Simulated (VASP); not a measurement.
# GeSe2 (P-3m1) in VASP: relaxation of cell and atoms with PBE

Aim: the relaxation of cell and atoms of GeSe2 with PBE.

All numbers are computed with VASP 6.6.1; they aren't measurements. Logs are shortened: lines on timing, memory, paths and dates and some standing lists are left out, and cuts for length are marked.

## (1) The structure

The structure is trigonal, space group P-3m1 (No. 164). The conventional cell has a = 3.650 Å, b = 3.650 Å, c = 5.950 Å, α = 90.00°, β = 90.00°, γ = 120.00°. Around Ge (site symmetry -3m) lie 6 Se at 2.58 Å. Around Se (site symmetry 3m) lie 3 Ge at 2.58 Å.

The cell was built by a generator and needn't be a form met in nature.

## (2) Relaxation of cell and atoms, PBE

INCAR reads:

```
ALGO = Fast
EDIFF = 1E-4
EDIFFG = -0.08
ENCUT = 520
GGA = PE
IBRION = 2
ISIF = 3
ISMEAR = 0
LASPH = True
LCHARG = False
LREAL = False
LWAVE = False
NELM = 60
NSW = 24
PREC = Normal
SIGMA = 0.15
```

KPOINTS reads:

```
k-points
0
Gamma
  5 5 3
```

POSCAR reads:

```
GeSe2
1.0
    3.6500000000      0.0000000000      0.0000000000
   -1.8250000000      3.1609927200      0.0000000000
    0.0000000000      0.0000000000      5.9500000000
Ge Se
1 2
Direct
    0.0000000000      0.0000000000      0.0000000000
    0.6666666700      0.3333333300      0.7500000000
    0.3333333300      0.6666666700      0.2500000000
```

Potentials or basis: VASP PAW PBE potentials, release 64 (Ge_d, Se).

On the command line:

```
> cat potpaw_PBE.64/Ge_d/POTCAR potpaw_PBE.64/Se/POTCAR > POTCAR
> mpirun -np 1 vasp_std > vasp.out
```

OUTCAR:

```text
EDIFF = 1E-4
   EDIFFG = -0.08
   ENCUT = 520
   GGA = PE
   IBRION = 2
   ISIF = 3
   ISMEAR = 0
   LASPH = True
   LREAL = False
   NELM = 60
   NSW = 24
   PREC = Normal

 ion  position               nearest neighbor table
   1  0.000  0.000  0.000-   2 2.58   3 2.58   3 2.58   2 2.58   2 2.58   3 2.58
   2  0.667  0.333  0.750-   1 2.58   1 2.58   1 2.58
   3  0.333  0.667  0.250-   1 2.58   1 2.58   1 2.58

  LATTYP: Found a hexagonal cell.
 ALAT       =     3.6500000000
 C/A-ratio  =     1.6301369863

  Lattice vectors:

 A1 = (   3.6500000000,   0.0000000000,   0.0000000000)
 A2 = (  -1.8250000000,   3.1609927200,   0.0000000000)
 A3 = (   0.0000000000,   0.0000000000,   5.9500000000)

Analysis of symmetry for initial positions (statically):
=====================================================================
 Subroutine PRICEL returns:
 Original cell was already a primitive cell.

 Routine SETGRP: Setting up the symmetry group for a
 hexagonal supercell.

 Subroutine GETGRP returns: Found 12 space group operations
 (whereof 12 operations were pure point group operations)
 out of a pool of 24 trial point group operations.

The static configuration has the point symmetry D_3d.

Analysis of symmetry for dynamics (positions and initial velocities):
=====================================================================
 Subroutine PRICEL returns:
 Original cell was already a primitive cell.

 Routine SETGRP: Setting up the symmetry group for a
 hexagonal supercell.

 Subroutine GETGRP returns: Found 12 space group operations
 (whereof 12 operations were pure point group operations)
 out of a pool of 24 trial point group operations.

The dynamic configuration has the point symmetry D_3d.

 Subroutine INISYM returns: Found 12 space group operations
 (whereof 12 operations are pure point group operations),
 and found     1 'primitive' translations

----------------------------------------------------------------------------------------

                                     Primitive cell

  volume of cell :      68.6489

  direct lattice vectors                    reciprocal lattice vectors
     3.650000000  0.000000000  0.000000000     0.273972603  0.158178156  0.000000000
    -1.825000000  3.160992720  0.000000000     0.000000000  0.316356312  0.000000000
     0.000000000  0.000000000  5.950000000     0.000000000  0.000000000  0.168067227

  length of vectors
     3.650000000  3.649999997  5.950000000     0.316356312  0.316356312  0.168067227

  position of ions in fractional coordinates (direct lattice)
     0.000000000  0.000000000  0.000000000
     0.666666670  0.333333330  0.750000000
     0.333333330  0.666666670  0.250000000

  ion indices of the primitive-cell ions
   primitive index   ion index
                 1           1
                 2           2
                 3           3

----------------------------------------------------------------------------------------

 KPOINTS: k-points

Automatic generation of k-mesh.
 Grid dimensions read from file:
 generate k-points for:    5    5    3

 Generating k-lattice:

  Cartesian coordinates                     Fractional coordinates (reciprocal lattice)
     0.054794521  0.031635631  0.000000000     0.200000000  0.000000000  0.000000000
     0.000000000  0.063271262  0.000000000     0.000000000  0.200000000  0.000000000
     0.000000000  0.000000000  0.056022409     0.000000000  0.000000000  0.333333333

  Length of vectors
     0.063271262  0.063271262  0.056022409

  Shift w.r.t. Gamma in fractional coordinates (k-lattice)
     0.000000000  0.000000000  0.000000000

 Subroutine IBZKPT returns following result:
 ===========================================

 Found     12 irreducible k-points:

 Following reciprocal coordinates:
            Coordinates               Weight
  0.000000  0.000000  0.000000      1.000000
  0.200000  0.000000  0.000000      6.000000
  0.400000  0.000000  0.000000      6.000000
  0.200000  0.200000  0.000000      6.000000
  0.400000  0.200000  0.000000      6.000000
  0.000000  0.000000  0.333333      2.000000
  0.200000  0.000000  0.333333      6.000000
  0.000000  0.200000  0.333333      6.000000
  0.400000  0.000000  0.333333      6.000000
  0.000000  0.400000  0.333333      6.000000
  0.200000  0.200000  0.333333     12.000000
  0.400000  0.200000  0.333333     12.000000
   k-points           NKPTS =     12   k-points in BZ     NKDIM =     12   number of bands    NBANDS=     17
   number of dos      NEDOS =    301   number of ions     NIONS =      3
   total plane-waves  NPLWV =  14400
   dimension x,y,z NGX =    20 NGY =   20 NGZ =   36
   dimension x,y,z NGXF=    40 NGYF=   40 NGZF=   72
   ions per type =               1   2
   NGX,Y,Z   is equivalent  to a cutoff of   9.11,  9.11, 10.06 a.u.
   NGXF,Y,Z  is equivalent  to a cutoff of  18.22, 18.22, 20.12 a.u.
 SYSTEM =  unknown system
   PREC   = normal    normal or accurate (medium, high low for compatibility)
   ISTART =      0    job   : 0-new  1-cont  2-samecut
   ICHARG =      2    charge: 1-file 2-atom 10-const
   ISPIN  =      1    spin polarized calculation?
   LNONCOLLINEAR =      F non collinear calculations
   LSORBIT =      F    spin-orbit coupling
   LASPH  =      T    aspherical Exc in radial PAW
   ENCUT  =  520.0 eV  38.22 Ry    6.18 a.u.   6.79  6.79 11.06*2*pi/ulx,y,z
   NELM   =     60;   NELMIN=  2; NELMDL= -5     # of ELM steps
   EDIFF  = 0.1E-03   stopping-criterion for ELM
   LREAL  =      F    real-space projection
   EDIFFG = -.8E-01   stopping-criterion for IOM
   NSW    =     24    number of steps for IOM
   IBRION =      2    ionic relax: 0-MD 1-quasi-New 2-CG
   NFREE  =      1    steps in history (QN), initial steepest desc. (CG)
   ISIF   =      3    stress and relaxation
   ISYM   =      2    0-nonsym 1-usesym 2-fastsym
   POTIM  = 0.5000    time-step for ionic-motion
   TEBEG  =    0.0;   TEEND  =   0.0 temperature during run
   PSTRESS=    0.0 pullay stress
   NELECT =      26.0000    total number of electrons
   NUPDOWN=      -1.0000    fix difference up-down
   EMIN   =  10.00;   EMAX   =-10.00  energy-range for DOS
   EFERMI =   0.00;   METHOD = LEGACY
   ISMEAR =     0;   SIGMA  =   0.15  broadening in eV -4-tet -1-fermi 0-gaus
   EFERMI_NEDOS =   21; number of points for ismear=-14 and -15
   IALGO  =     68    algorithm
   IMIX   =      4    mixing-type and parameters
     AMIX     =   0.40;   BMIX     =  1.00
     AMIX_MAG =   1.60;   BMIX_MAG =  1.00
  volume/ion in A,a.u.               =      22.88       154.42
  Fermi-wavevector in a.u.,A,eV,Ry     =   1.184463  2.238311 19.088329  1.402953
  Thomas-Fermi vector in A             =   2.320677
   LORBIT       =      0    0 simple, 1 ext, 2 COOP (PROOUT), +10 PAW based schemes
   GGA     = PE    functional components
   LHFCALC =     F    Hartree Fock is set to
   AEXX    =    0.0000 exact exchange contribution
   IVDW    =     0    specifies the selected vdW correction
   LEPSILON=     F    determine dielectric tensor
   LRPA    =     F    only Hartree local field effects (RPA)
 conjugate gradient relaxation of ions
 non-spin polarized calculation
 RMM-DIIS sequential band-by-band and
 Gauss-broadening in eV      SIGMA  =   0.15
  energy-cutoff  :      520.00
  volume of cell :       68.65
 maximum number of plane-waves:      1864
   NGX = 13   NGY = 13   NGZ = 23

--------------------------------------- Ionic step        1  -------------------------------------------

 number of electron      25.9999988 magnetization

 Free energy of the ion-electron system (eV)
  ---------------------------------------------------
  ext. energy  EPLUGINS =         0.00000000
  ---------------------------------------------------
  free energy    TOTEN  =       -11.81023290 eV

  energy without entropy =      -11.78965605  energy(sigma->0) =      -11.79994447

------------------------ aborting loop because EDIFF is reached ----------------------------------------

  FORCE on cell =-STRESS in cart. coord.  units (eV):
  Direction    XX          YY          ZZ          XY          YZ          ZX
  --------------------------------------------------------------------------------------
  -------------------------------------------------------------------------------------
  Total        0.6502023      0.6502023      1.2881966     -0.0000000     -0.0000000      0.0000000
  in kB       15.1748966     15.1748966     30.0648759     -0.0000000     -0.0000000      0.0000000
  external PRESSURE =      20.1382230 kB  Pullay stress =       0.0000000 kB

 VOLUME and BASIS-vectors are now :
 -----------------------------------------------------------------------------
  energy-cutoff  :      520.00
  volume of cell :       68.65
      direct lattice vectors                 reciprocal lattice vectors
     3.650000000  0.000000000  0.000000000     0.273972603  0.158178156  0.000000000
    -1.825000000  3.160992720  0.000000000     0.000000000  0.316356312  0.000000000
     0.000000000  0.000000000  5.950000000     0.000000000  0.000000000  0.168067227
[... 75 lines left out ...]
 POSITION                                       TOTAL-FORCE (eV/Angst)
 -----------------------------------------------------------------------------------
     -0.00000      0.00000      0.00000        -0.000000      0.000000      0.000000
      1.83716      1.06068      4.51472         0.000000     -0.000000      0.056734
     -0.00000      2.12137      1.51382        -0.000000      0.000000     -0.056734
 -----------------------------------------------------------------------------------
    total drift:                               -0.000000     -0.000000     -0.000000

  FREE ENERGIE OF THE ION-ELECTRON SYSTEM (eV)
  ---------------------------------------------------
  free  energy   TOTEN  =       -11.8236000824 eV

  energy  without entropy=      -11.8033408745  energy(sigma->0) =      -11.81347048

[... ionic steps 4 to 17 ...]

--------------------------------------- Ionic step       18  -------------------------------------------

 number of electron      25.9999957 magnetization

------------------------ aborting loop because EDIFF is reached ----------------------------------------

  FORCE on cell =-STRESS in cart. coord.  units (eV):
  Direction    XX          YY          ZZ          XY          YZ          ZX
  --------------------------------------------------------------------------------------
  -------------------------------------------------------------------------------------
  Total        0.3789405      0.3789405      0.4143213      0.0000000      0.0000000      0.0000000
  in kB        8.3387658      8.3387657      9.1173367      0.0000000      0.0000000      0.0000000
  external PRESSURE =       8.5982894 kB  Pullay stress =       0.0000000 kB

 VOLUME and BASIS-vectors are now :
 -----------------------------------------------------------------------------
  energy-cutoff  :      520.00
  volume of cell :       72.81
      direct lattice vectors                 reciprocal lattice vectors
     3.629042342 -0.000000000  0.000000000     0.275554790  0.159091632  0.000000000
    -1.814521171  3.142842856  0.000000000     0.000000000  0.318183265  0.000000000
    -0.000000000 -0.000000000  6.383592565    -0.000000000 -0.000000000  0.156651602
[... 38 lines left out ...]
 POSITION                                       TOTAL-FORCE (eV/Angst)
 -----------------------------------------------------------------------------------
      0.00000      0.00000      0.00000        -0.000000     -0.000000      0.000000
      1.81500      1.04789      4.87188         0.000000      0.000000     -0.089843
     -0.00000      2.09578      1.51180        -0.000000     -0.000000      0.089843
 -----------------------------------------------------------------------------------
    total drift:                                0.000000      0.000000     -0.000000

  FREE ENERGIE OF THE ION-ELECTRON SYSTEM (eV)
  ---------------------------------------------------
  free  energy   TOTEN  =       -11.8411574399 eV

  energy  without entropy=      -11.8197575559  energy(sigma->0) =      -11.83045750

--------------------------------------- Ionic step       20  -------------------------------------------

 number of electron      25.9999961 magnetization

 Free energy of the ion-electron system (eV)
  ---------------------------------------------------
  ext. energy  EPLUGINS =         0.00000000
  ---------------------------------------------------
  free energy    TOTEN  =       -11.84221124 eV

  energy without entropy =      -11.82051341  energy(sigma->0) =      -11.83136233

 E-fermi :   3.2295     XC(G=0):  -9.4098

 val. band max:        3.1990015706   @ k =   0.2000   0.0000   0.0000
 cond. band min:       3.4400834557   @ k =   0.4000   0.0000   0.3333
 fundamental gap:      0.2410818851
 Fermi energy:         3.2295113135

 k-point     1 :       0.0000    0.0000    0.0000
  band No.  band energies     occupation
      1     -21.4931      2.00000
      2     -21.4931      2.00000
      3     -21.4750      2.00000
      4     -21.4731      2.00000
      5     -21.4730      2.00000
      6     -11.3380      2.00000
[... 9 lines left out ...]
     16       7.3517      0.00000
     17       7.3517      0.00000
[... 240 lines left out ...]
 POSITION                                       TOTAL-FORCE (eV/Angst)
 -----------------------------------------------------------------------------------
      0.00000      0.00000      0.00000        -0.000000     -0.000000      0.000000
      1.81644      1.04872      4.86865         0.000000      0.000000     -0.058079
     -0.00000      2.09745      1.51529        -0.000000     -0.000000      0.058079
 -----------------------------------------------------------------------------------
    total drift:                                0.000000      0.000000     -0.000000

  FREE ENERGIE OF THE ION-ELECTRON SYSTEM (eV)
  ---------------------------------------------------
  free  energy   TOTEN  =       -11.8422112400 eV

  energy  without entropy=      -11.8205134142  energy(sigma->0) =      -11.83136233

 reached required accuracy - stopping structural energy minimisation
```

It took 43 s on 1 thread of Intel Xeon 6975P-C (Granite Rapids), shared host; peak memory 0.15 GiB.

What came out:

| Property | Result |
| --- | --- |
| Free energy | -11.8422 eV |
| Relaxed volume | 24.32 Å³/atom |
| Relaxed cell | a = 3.633 Å, b = 3.633 Å, c = 6.384 Å, α = 90.00°, β = 90.00°, γ = 120.00° |
| Space group after relaxing (to 0.05 Å) | P-3m1 (No. 164) |
| Energy gained by relaxing | 10.7 meV/atom |
| Ionic steps | 20 |
| Pressure after relaxing | 0.5 GPa |
| Largest force after relaxing | 0.058 eV/Å |
| Band gap on the k mesh | none (metal or under the smearing width) |

Forces on the atoms (eV/Å):
```
Ge   0.000  0.000  0.000
Se   0.000  0.000 -0.058
Se   0.000  0.000  0.058
```

The path:
```csv
step,energy change (eV),largest force (eV/Å),pressure (GPa),volume (Å³)
1,0.0000,0.2122,2.01,68.65
2,-0.0095,0.2022,-1.29,71.54
3,-0.0134,0.0567,0.21,70.48
4,-0.0132,0.0923,-0.85,70.70
5,-0.0134,0.0683,0.21,70.55
6,-0.0133,0.0847,-0.58,70.63
7,-0.0152,0.0019,0.41,69.82
8,-0.0152,0.0026,0.72,69.81
9,-0.0181,0.1338,-1.20,70.80
10,-0.0180,0.0940,0.47,70.56
11,-0.0181,0.1160,-0.31,70.66
12,-0.0207,0.1333,-0.12,70.79
13,-0.0238,0.1592,0.11,71.15
14,-0.0263,0.1154,-0.10,71.40
15,-0.0290,0.0431,0.72,71.79
16,-0.0298,0.0989,1.32,72.58
17,-0.0305,0.1046,0.53,72.81
18,-0.0305,0.1077,0.86,72.81
19,-0.0309,0.0898,1.02,72.85
20,-0.0320,0.0581,0.48,72.97
```

Final structure:
```cif
data_structure
_symmetry_space_group_name_H-M 'P 1'
_symmetry_Int_Tables_number 1
_cell_length_a 3.6329
_cell_length_b 3.6329
_cell_length_c 6.3839
_cell_angle_alpha 90.000
_cell_angle_beta 90.000
_cell_angle_gamma 120.000
_cell_volume 72.97
loop_
_atom_site_label
_atom_site_type_symbol
_atom_site_fract_x
_atom_site_fract_y
_atom_site_fract_z
_atom_site_occupancy
Ge1 Ge 0.00000 0.00000 0.00000 1
Se1 Se 0.66667 0.33333 0.76264 1
Se2 Se 0.33333 0.66667 0.23736 1
```

Levels at points of the mesh, in eV from the Fermi level:
```
           k point  band 9  band 10  band 11  band 12  band 13  band 14  band 15  band 16  band 17
(0.00, 0.00, 0.00)   -0.60    -0.60    -0.60    -0.23    -0.23     0.62     3.22     4.12     4.12
```

Caveat: the k mesh is coarse (spacing up to 0.40 Å⁻¹), so the values aren't converged; this functional lacks dispersion, which binds the layers, so the pressure and a relaxed spacing across them are unreliable; the relaxation stopped at a loose force limit of 0.08 eV/Å, so its end isn't a converged minimum.
